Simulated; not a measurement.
The elements of this relaxed trial crystal are hidden behind letters.

```
lattice vectors (Å)
   4.2415    0.0000    0.0000
  -2.1207    3.6732    0.0000
   0.0000    0.0000   13.8282
fractional positions
X 0.3333 0.6667 0.4405
X 0.0000 0.0000 0.6852
X 0.0000 0.0000 0.1958
X 0.3333 0.6667 0.9295
Z 0.0000 0.0000 0.0016
Q 0.3333 0.6667 0.2544
Q 0.0000 0.0000 0.4991
Q 0.3333 0.6667 0.7438
```

Theory: DFT PBE, scalar-relativistic, plane waves, PAW. Settings of the last relaxation (8-atom cell): 420 eV, 6×6×2 k points, Gaussian smearing of 0.02 eV, no spin polarisation.

```
Space group                              : P3m1 (No. 156)
Conventional cell                        : a = 4.241 Å, c = 13.828 Å
Volume per atom                          : 26.93 Å³
Density                                  : 4.82 g/cm³
Energy over the elements                 : −0.646 eV/atom
Gap on the 6×6×2 mesh of the 8-atom cell : 0.74 eV
```

Energies are uncorrected and count from the elements' standard states at the same level.

Question: X is a d-block element of period 5, Z is a p-block element of period 4 and Q is a p-block element of period 3. Which elements are they?

Answer: X = Cd, Z = Se, Q = S, so the formula is Cd4SeS3. Density times volume gives a mean mass of 4.82 × 26.93/1.6605 = 78.2 u per atom, and this set has 78.1 u. Around Cd on its first site lie 4 S at 2.57–2.58 Å; around Se lie 4 Cd at 2.64–2.69 Å; S on its first site is surrounded by 4 Cd at 2.57–2.58 Å; 5 more sites not described. Other sets within the hints have nearly the same mass, so mass alone doesn't settle it; this one was computed.

Kohn–Sham gaps at this level usually fall short of measured ones. Symmetry constrained the relaxation, so the result can be a saddle point.

Of two of the runs behind this (PBE cell relaxation; inputs of 8 atoms), the shorter took 9.2 s of wall time and the longer 32 s, on one thread of Intel Xeon 6975P-C (Granite Rapids). Launch command: `dft run input.yaml --threads 1 --pin off --max-ram 2560MiB --backend cpu --events-out ev --progress --plain --runs-dir out`. The hosts were shared, so the times are rough. The program was a development build.
